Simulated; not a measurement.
A free-standing 2H monolayer of CaCl2 was relaxed with 5 functionals in a plane-wave code, cell and atoms free, the symmetry of the start kept (meshes: PBE 12×12×1, r2SCAN 6×6×1, PBEsol 6×6×1, LDA 6×6×1, HSE06 6×6×1). Spin-unpolarised throughout. Whether this structure exists isn't addressed.

The PBEsol result:
```xyz
3
Lattice="3.8647 0.0000 0.0000 -1.9324 3.3470 0.0000 0.0000 0.0000 30.6611" Properties=species:S:1:pos:R:3 pbc="T T F"
Ca    0.0000    2.2313    9.0000
Cl    1.9324    1.1157   10.6014
Cl    1.9324    1.1157    7.3986
```
Periodic in the plane only; c spans the vacuum.

In-plane lattice: a = 3.865 Å, b = 3.865 Å, γ = 120.0°; thickness between the outer nuclei 3.20 Å. Ca is surrounded by 6 Cl at 2.75 Å; Cl is surrounded by 3 Ca at 2.75 Å.

Task: How does the cell change with PBE?

Result: a = 3.935 Å; the area differs by +3.7 % from PBEsol's. Ca is surrounded by 6 Cl at 2.79 Å; Cl is surrounded by 3 Ca at 2.79 Å.

Task: What lattice does HSE06 give?

Result: a = 3.930 Å; the area differs by +3.4 % from PBEsol's. Around Ca lie 6 Cl at 2.78 Å; around Cl lie 3 Ca at 2.78 Å.

Task: Held at the r2SCAN cell, what mean stress do LDA and PBE find, and does its sign point to their own minimum?

Result: Yes. LDA -1.71 N/m, and its relaxed area is -5.9 % from r2SCAN's; PBE +0.44 N/m, and its relaxed area is +1.5 % from r2SCAN's. Compression counts positive, so a positive stress asks for a larger cell.

Run times: 7 timed runs behind this (inputs of 3 atoms) needed 6.5 s to 2.5 min of wall time each (median 35 s), on 2 threads of AMD EPYC 7R13 (Zen 3), plus one NVIDIA H100 GPU for 5 of the runs. Among them: LDA single point, 6.5 s on 2 threads; HSE06 relaxation, 2.5 min on one NVIDIA H100 GPU, with 2 threads. Each time covers all that its run computed. The hosts were shared with other jobs. The program was a development build.
